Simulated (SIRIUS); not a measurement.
# BAs (Pm-3m) in SIRIUS: reference runs

Reference runs on BAs: the cell as given and a disturbed copy.

Program: SIRIUS 7.10.0. These are calculated values, not measurements. Logs are shortened: lines on timing, memory, paths and dates and some standing lists are left out, and cuts for length are marked. The log counts tension as positive stress, the text compression.

## (1) Starting point

The structure is cubic, space group Pm-3m (No. 221). The conventional cell has a = 2.957 Å, b = 2.957 Å, c = 2.957 Å, α = 90.00°, β = 90.00°, γ = 90.00°. Around B (site symmetry m-3m) lie 8 As at 2.56 Å. Around As (site symmetry m-3m) lie 8 B at 2.56 Å.

The cell was built by a generator and needn't be a form met in nature.

## (2) Single point, PBE

Input file sirius.json:

```json
{
  "control": {
    "processing_unit": "cpu",
    "verbosity": 2,
    "num_bands_to_print": 16,
    "print_forces": true,
    "print_stress": true
  },
  "parameters": {
    "electronic_structure_method": "pseudopotential",
    "xc_functionals": ["XC_GGA_X_PBE", "XC_GGA_C_PBE"],
    "gk_cutoff": 9.2,
    "pw_cutoff": 18.4,
    "ngridk": [9, 9, 9],
    "shiftk": [0, 0, 0],
    "smearing": "fermi_dirac",
    "smearing_width": 0.0018374661,
    "num_bands": 16,
    "num_mag_dims": 0,
    "num_dft_iter": 100,
    "energy_tol": 1e-08,
    "density_tol": 1e-06
  },
  "iterative_solver": {
    "type": "davidson",
    "min_tolerance": 1e-09,
    "tolerance_scale": [0.1, 0.25]
  },
  "mixer": {
    "type": "anderson",
    "beta": 0.7,
    "max_history": 8
  },
  "settings": {
    "tol_ne": 1e-10,
    "pseudo_grid_cutoff": 6.5
  },
  "unit_cell": {
    "lattice_vectors": [
      [5.587939671389, 0.0, 0.0],
      [0.0, 5.587939671389, 0.0],
      [0.0, 0.0, 5.587939671389]
    ],
    "atom_coordinate_units": "lattice",
    "atom_types": ["B", "As"],
    "atom_files": {
      "B": "B.json",
      "As": "As.json"
    },
    "atoms": {
      "B": [
        [0.5, 0.5, 0.5]
      ],
      "As": [
        [0.0, 0.0, 0.0]
      ]
    }
  }
}
```

Potentials or basis: PseudoDojo 0.4.1 PBE standard (scalar relativistic).

On the command line:

```sh
> upf_to_json B.upf
> upf_to_json As.upf
> OMP_NUM_THREADS=1 sirius.scf --input=sirius.json --output=out.json --task=0
```

The log of the run:

```text
[info] SIRIUS version : 7.10.0
[info] number of MPI ranks           : 1
[info] MPI grid                      : 1 1
[info] maximum number of OMP threads : 1
[fft] FFT context for density and potential
[fft] =====================================
[fft]   comm size                             : 1
[fft]   plane wave cutoff                     : 18.4
[fft]   grid size                             : 36 36 36   total : 46656
[fft]   grid limits                           : -17 18   -17 18   -17 18
[fft]   number of G-vectors within the cutoff : 9163
[fft]   local number of G-vectors             : 9163
[fft]   number of G-shells                    : 522
[fft] FFT context for coarse grid
[fft] =====================================
[fft]   comm size                             : 1
[fft]   plane wave cutoff                     : 18.4
[fft]   grid size                             : 36 36 36   total : 46656
[fft]   grid limits                           : -17 18   -17 18   -17 18
[fft]   number of G-vectors within the cutoff : 9163
[fft]   local number of G-vectors             : 9163
[fft]   number of G-shells                    : 522
[unit cell] lattice vectors
[unit cell]   a1 :       5.5879396714      0.0000000000      0.0000000000
[unit cell]   a2 :       0.0000000000      5.5879396714      0.0000000000
[unit cell]   a3 :       0.0000000000      0.0000000000      5.5879396714
[unit cell] reciprocal lattice vectors
[unit cell]   b1 :       1.1244189588      0.0000000000      0.0000000000
[unit cell]   b2 :       0.0000000000      1.1244189588      0.0000000000
[unit cell]   b3 :       0.0000000000      0.0000000000      1.1244189588
[unit cell] unit cell volume :       174.48380612 [a.u.^3]
[unit cell] 1/sqrt(omega)    :         0.07570463
[unit cell] MT volume        :         0.00000000 ( 0.00%)
[unit cell] IT volume        :       174.48380612 (100.00%)
[unit cell] number of atom types : 2
[unit cell] type id : 0 symbol :  B mt_radius :  15.330000 num_atoms : 1
[unit cell] type id : 1 symbol : As mt_radius :  13.570000 num_atoms : 1
[unit cell] total number of atoms : 2
[unit cell] number of symmetry classes : 2
[unit cell] number of PAW atoms : 0
[unit cell] atom id  type id  class id             position                      vector_field
[unit cell] ------------------------------------------------------------------------------------------
[unit cell]      0        0        0      0.50000   0.50000   0.50000      0.00000   0.00000   0.00000
[unit cell]      1        1        1      0.00000   0.00000   0.00000      0.00000   0.00000   0.00000
[unit cell] atom id         position (Cartesian, a.u.)
[unit cell] ---------------------------------------------
[unit cell]      0       2.793970    2.793970    2.793970
[unit cell]      1       0.000000    0.000000    0.000000
[unit cell] class id : 0 atom id : 0
[unit cell] class id : 1 atom id : 1
[unit cell] minimum bond length:     4.839298
[unit cell] total number of pseudo wave-functions: 13
[sym] space group number   : 221
[sym] international symbol : Pm-3m
[sym] Hall symbol          : -P 4 2 3
[sym] space group transformation matrix :
[sym]   1.0000  0.0000  0.0000
[sym]   0.0000  1.0000  0.0000
[sym]   0.0000  0.0000  1.0000
[sym] space group origin shift :
[sym]   0.0000  0.0000  0.0000
[sym] number of space group operations  : 48
[... 212 lines left out ...]
[diagonalize] average number of iterations: 2.28571
[find] Total energy                   :    -108.89543264 (Ha),    -217.79086527 (Ry)
[find] Free energy (E-TS)             :    -108.89581493 (Ha),    -217.79162986 (Ry)
[find] band gap (eV)                  :       0.00000000
[find] Efermi                         :       0.45265276
[find] iteration : 3, RMS : 6.793600789995e-05, energy difference : -3.799627340584e-05
[find] Hartree energy of density residual : 5.357267290408e-07
[find] | SCF iteration   4 out of 100|
[diagonalize] iterative solver tolerance (occupied, empty): 6.7936e-06 6.7936e-06
[... 38 lines left out ...]
[find] Free energy (E-TS)             :    -108.89582023 (Ha),    -217.79164046 (Ry)
[find] band gap (eV)                  :       0.00000000
[find] Efermi                         :       0.45269794
[find] iteration : 8, RMS : 2.981654780563e-07, energy difference : 2.794962483676e-09
[find] Hartree energy of density residual : 3.133338288341e-12
[find] | SCF iteration   9 out of 100|
[diagonalize] iterative solver tolerance (occupied, empty): 6.63438e-09 6.63438e-09
[diagonalize] average number of iterations: 2.48571
[find] Total energy                   :    -108.89543740 (Ha),    -217.79087479 (Ry)
[find] Free energy (E-TS)             :    -108.89582023 (Ha),    -217.79164046 (Ry)
[find] band gap (eV)                  :       0.00000000
[find] Efermi                         :       0.45269771
[find] iteration : 9, RMS : 2.193964439724e-07, energy difference : 2.165165824408e-10
[find] Hartree energy of density residual : 1.440266337172e-12
[find] bands are converged : true
[find] iterative solver converged : false
[find] +------------------------------+
[find] | SCF iteration  10 out of 100|
[find] +------------------------------+
[diagonalize] iterative solver tolerance (occupied, empty): 1.65859e-09 1.65859e-09
[diagonalize] average number of iterations: 2.28571
[diagonalize] Lowest band energies
[diagonalize] ik:    0   -0.878341   -0.878341   -0.876554   -0.876554   -0.876554   -0.113556    0.427297    0.427297    0.427297    0.440906    0.667507    0.667507    0.790441    0.790441    0.790441    1.163025
[diagonalize] ik:    1   -0.878334   -0.878176   -0.876602   -0.876602   -0.876550   -0.106547    0.350782    0.434518    0.434518    0.481198    0.674810    0.716026    0.772562    0.772562    0.778700    1.139165
[diagonalize] ik:    2   -0.878316   -0.877759   -0.876726   -0.876726   -0.876539   -0.085831    0.256837    0.455992    0.455992    0.508023    0.696588    0.722187    0.724794    0.724794    0.849965    1.044388
[diagonalize] ik:    3   -0.878296   -0.877286   -0.876866   -0.876866   -0.876527   -0.053005    0.170788    0.491106    0.491106    0.536207    0.661882    0.661882    0.674009    0.732088    0.948131    0.987835
[diagonalize] ik:    4   -0.878283   -0.876976   -0.876957   -0.876957   -0.876519   -0.016528    0.106827    0.538471    0.538471    0.568144    0.597705    0.597705    0.628638    0.775924    0.873900    1.112031
[diagonalize] ...
[diagonalize] ik:   30   -0.877430   -0.877115   -0.877114   -0.877003   -0.876209    0.106970    0.233356    0.247629    0.316386    0.474708    0.519834    0.576488    0.606777    1.026602    1.061537    1.062806
[diagonalize] ik:   31   -0.877198   -0.877188   -0.877188   -0.876682   -0.876682    0.068145    0.264129    0.314191    0.314191    0.441146    0.513955    0.513955    0.649164    1.031654    1.091021    1.091021
[diagonalize] ik:   32   -0.877300   -0.877293   -0.877178   -0.876675   -0.876365    0.103694    0.229056    0.323534    0.363496    0.396179    0.438871    0.541898    0.592243    1.062074    1.095972    1.112854
[diagonalize] ik:   33   -0.877407   -0.877284   -0.877282   -0.876514   -0.876200    0.137258    0.266141    0.285011    0.346146    0.390660    0.451627    0.488112    0.528152    1.101329    1.126194    1.129563
[diagonalize] ik:   34   -0.877394   -0.877392   -0.877392   -0.876194   -0.876194    0.167634    0.304697    0.334082    0.334082    0.368241    0.412522    0.412522    0.459428    1.147519    1.159461    1.159461
[find] Charges and magnetic moments
[find] --------------------------------------------------------------------------------
[find] total charge          : 18.000000
[find] Energy
[find] --------------------------------------------------------------------------------
[find] valence_eval_sum               :      -6.86590684
[find] <rho|V^{XC}>                   :     -17.37362162
[find] <rho|E^{XC}>                   :     -24.88911620
[find] <mag|B^{XC}>                   :       0.00000000
[find] <rho|V^{H}>                    :      57.29762292
[find] one-electron contribution      :     -46.78990814 (Ha),     -93.57981628 (Ry)
[find] hartree contribution           :      28.64881146
[find] xc contribution                :     -24.88911620
[find] ewald contribution             :     -65.86522858
[find] PAW contribution               :       0.00000000
[find] smearing (-TS)                 :      -0.00038284
[find] SCF correction                 :       0.00000406
[find] Total energy                   :    -108.89543740 (Ha),    -217.79087479 (Ry)
[find] Free energy (E-TS)             :    -108.89582023 (Ha),    -217.79164046 (Ry)
[find] band gap (eV)                  :       0.00000000
[find] Efermi                         :       0.45269786
[find] iteration : 10, RMS : 7.550728305704e-08, energy difference : 1.665227955527e-10
[find] Hartree energy of density residual : 9.894008862390e-14
[find] bands are converged : true
[find] iterative solver converged : true
[find] converged after 11 SCF iterations!
[find] Charges and magnetic moments
[find] --------------------------------------------------------------------------------
[find] total charge          : 18.000000
[find] Energy
[find] --------------------------------------------------------------------------------
[find] valence_eval_sum               :      -6.86590684
[find] <rho|V^{XC}>                   :     -17.37362162
[find] <rho|E^{XC}>                   :     -24.88911620
[find] <mag|B^{XC}>                   :       0.00000000
[find] <rho|V^{H}>                    :      57.29762292
[find] one-electron contribution      :     -46.78990814 (Ha),     -93.57981628 (Ry)
[find] hartree contribution           :      28.64881146
[find] xc contribution                :     -24.88911620
[find] ewald contribution             :     -65.86522858
[find] PAW contribution               :       0.00000000
[find] smearing (-TS)                 :      -0.00038284
[find] SCF correction                 :       0.00000406
[find] Total energy                   :    -108.89543740 (Ha),    -217.79087479 (Ry)
[find] Free energy (E-TS)             :    -108.89582023 (Ha),    -217.79164046 (Ry)
[find] band gap (eV)                  :       0.00000000
[find] Efermi                         :       0.45269786
[ground_state] === stress tensor components [kbar] ===
[ground_state] === stress_kin ===
[ground_state] -87638.366565    0.000000   -0.000000
[ground_state]     0.000000-87638.366565    0.000000
[ground_state]    -0.000000    0.000000-87638.366565
[ground_state] === stress_har ===
[ground_state] -16102.297049    0.000000    0.000000
[ground_state]     0.000000-16102.297049   -0.000000
[ground_state]     0.000000   -0.000000-16102.297049
[ground_state] === stress_ewald ===
[ground_state] 37020.086410    0.000000    0.000000
[ground_state]     0.00000037020.086410   -0.000000
[ground_state]     0.000000   -0.00000037020.086410
[ground_state] === stress_vloc ===
[ground_state] -6185.041342    0.000000    0.000000
[ground_state]     0.000000-6185.041342   -0.000000
[ground_state]     0.000000   -0.000000-6185.041342
[ground_state] === stress_xc ===
[ground_state] -12179.087992    0.000000   -0.000000
[ground_state]     0.000000-12179.087992    0.000000
[ground_state]    -0.000000    0.000000-12179.087992
[ground_state] === stress_core ===
[ground_state] 22258.450338    0.000000    0.000000
[ground_state]     0.00000022258.450338    0.000000
[ground_state]     0.000000    0.00000022258.450338
[ground_state] === stress_nonloc ===
[ground_state] 62843.773758    0.000000    0.000000
[ground_state]     0.00000062843.773758    0.000000
[ground_state]     0.000000    0.00000062843.773758
[ground_state] === stress_us_nl ===
[ground_state] 62843.773758    0.000000    0.000000
[ground_state]     0.00000062843.773758    0.000000
[ground_state]     0.000000    0.00000062843.773758
[ground_state] === stress_total ===
[ground_state]    17.517557    0.000000   -0.000000
[ground_state]     0.000000   17.517557    0.000000
[ground_state]    -0.000000    0.000000   17.517557
[ground_state] ==== total Forces in Ha/bohr =====
[ground_state] atom:    0, force:       0.0000000      0.0000000      0.0000000
[... 14 lines left out ...]
[ground_state] atom:    0, force:       0.0000000      0.0000000      0.0000000
[ground_state] atom:    1, force:       0.0000000      0.0000000      0.0000000
[~DFT_ground_state] local op. applied: 14316
[~DFT_ground_state] evp. work count: 3617.78
[~DFT_ground_state] number of iterative solver steps: 1147
```

It took 24 s on 1 thread of Arm Neoverse V1, shared host; peak memory 0.27 GiB.

Results:

| Quantity | Value |
| --- | --- |
| Free energy | -2963.2062 eV |
| Pressure | -1.8 GPa |
| Band gap on the k mesh | none (metal or under the smearing width) |

[end of part 1 of 2]
